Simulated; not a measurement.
Computed with DFT PBE, scalar-relativistic, plane waves, PAW. Several structures of Y3AlN4 were relaxed, and the powder pattern of one of them was computed from 10° to 70° in 2θ (λ = 1.5406 Å; lines under 1 % are left out).

Cu Kα1 powder pattern (kinematic, no thermal factors).
| 2θ (°) | relative intensity |
| --- | --- |
| 19.06 | 6 |
| 20.75 | 18 |
| 26.14 | 6 |
| 32.55 | 100 |
| 34.36 | 8 |
| 37.30 | 72 |
| 38.67 | 32 |
| 42.21 | 3 |
| 43.06 | 6 |
| 47.28 | 3 |
| 51.61 | 5 |
| 52.68 | 1 |
| 53.78 | 23 |
| 54.82 | 43 |
| 57.58 | 1 |
| 58.26 | 1 |
| 60.75 | 1 |
| 64.29 | 31 |
| 65.39 | 1 |
| 66.15 | 15 |
| 66.31 | 1 |
| 68.18 | 22 |

Question: Which structure gives it?
A.

```
Y Al N
1.0
     0.00000    4.56519    3.49188
     3.47942    0.00000    3.49188
     3.47942    4.56519    0.00000
Y Al N
3 1 4
Cartesian
  1.7397 2.2826 1.8238
  5.2191 6.8478 5.3157
  3.4794 4.5652 3.5600
  3.4794 4.5652 0.3877
  1.5750 4.5652 4.9695
  5.3838 4.5652 4.9695
  3.4794 2.1314 3.4539
  3.4794 6.9990 3.4539
```

B.

```
Y Al N
1.0
    -2.40872    2.40872    4.65275
     2.40872   -2.40872    4.65275
     2.40872    2.40872   -4.65275
Y Al N
3 1 4
Direct
  0.75000 0.25000 0.50000
  0.25000 0.75000 0.50000
  0.50000 0.50000 0.00000
  0.00000 0.00000 0.00000
  0.50000 0.00000 0.50000
  0.00000 0.50000 0.50000
  0.22882 0.22882 0.00000
  0.77118 0.77118 0.00000
```

C.

```
Y Al N
1.0
     4.78018    0.00000    0.00000
     0.00000    4.78018    0.00000
     0.00000    0.00000    4.78018
Y Al N
3 1 4
Direct
  0.50000 0.00000 0.50000
  0.50000 0.50000 0.00000
  0.00000 0.50000 0.50000
  0.00000 0.00000 0.00000
  0.00000 0.50000 0.00000
  0.50000 0.50000 0.50000
  0.00000 0.00000 0.50000
  0.50000 0.00000 0.00000
```

Answer: B. Its strongest line, at 2θ = 32.55°, has d = λ/(2 sin θ) = 2.749 Å and is the (1 1 2) reflection of the conventional I4/mmm cell with a = 4.817 Å, c = 9.306 Å. The others have their strongest lines at 36.4° (A); 37.6° (C).

The cells needn't be stable.
